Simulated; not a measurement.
The elements of this relaxed trial crystal are hidden behind letters.

```
lattice vectors (Å)
   4.0017    0.0000    0.0000
   0.0000    4.0017    0.0000
   0.0000    0.0000    8.3707
fractional positions
X 0.0000 0.0000 0.8367
X 0.0000 0.0000 0.1633
X 0.5000 0.5000 0.8378
X 0.5000 0.5000 0.5000
X 0.5000 0.5000 0.1622
Z 0.5000 0.0000 0.6761
Z 0.5000 0.0000 0.3239
Z 0.5000 0.0000 0.0000
Z 0.0000 0.5000 0.6761
Z 0.0000 0.5000 0.3239
Z 0.0000 0.5000 0.0000
Q 0.0000 0.0000 0.5000
```

The calculation used an electronic-structure code, DFT PBE, scalar-relativistic, plane waves, PAW. Cutoff 420 eV, Γ-centred 10×10×6 mesh (12-atom cell), Gaussian smearing of 0.10 eV, collinear spin.

```
Space group                                 : P4/mmm (No. 123)
Conventional cell                           : a = 4.002 Å, c = 8.371 Å
Volume per atom                             : 11.17 Å³
Density                                     : 6.99 g/cm³
Formation energy                            : −0.40 eV/atom
Gap on the 10×10×6 mesh of the 12-atom cell : 0 eV (a metal)
Net moment per atom                         : 0.24 μB
```

Energies are uncorrected and count from the elements' standard states at the same level.

**Question.** X is a d-block element of period 4, Z is a p-block element of period 3 and Q is a d-block element of period 5. Which elements are they?

**Answer.** X = Co, Z = Si, Q = Ru, so the formula is Co5Si6Ru. Density times volume gives a mean mass of 6.99 × 11.17/1.6605 = 47.0 u per atom, and this set has 47.0 u. Co on a site of symmetry 4mm has 8 Si at 2.41–2.42 Å, 5 Co at 2.73–2.83 Å and 1 Ru at 2.82 Å; Si on a site of symmetry 2mm has 6 Co at 2.41–2.48 Å, 2 Ru at 2.48 Å and 6 Si at 2.71–2.95 Å; Ru has 8 Si at 2.48 Å and 6 Co at 2.82–2.83 Å; 3 more sites not described. Other sets within the hints have nearly the same mass, so mass alone doesn't settle it; this one was computed.

The magnetic state reached may not be the lowest. A structure relaxed within its symmetry needn't be a true minimum.

Wall times with 12 atoms in the input, where recorded: PBE single point, 17 s; PBE cell relaxation (2 runs), 75 s to 3.6 min each. They ran on 4 threads of Intel Xeon at 2.7 GHz. Launch command: `dft run input.yaml --threads 4 --pin off --max-ram 8192MiB --backend cpu --events-out ev --progress --plain --runs-dir out`. This isn't a like-for-like benchmark. The hosts were shared, and the program was a development build.
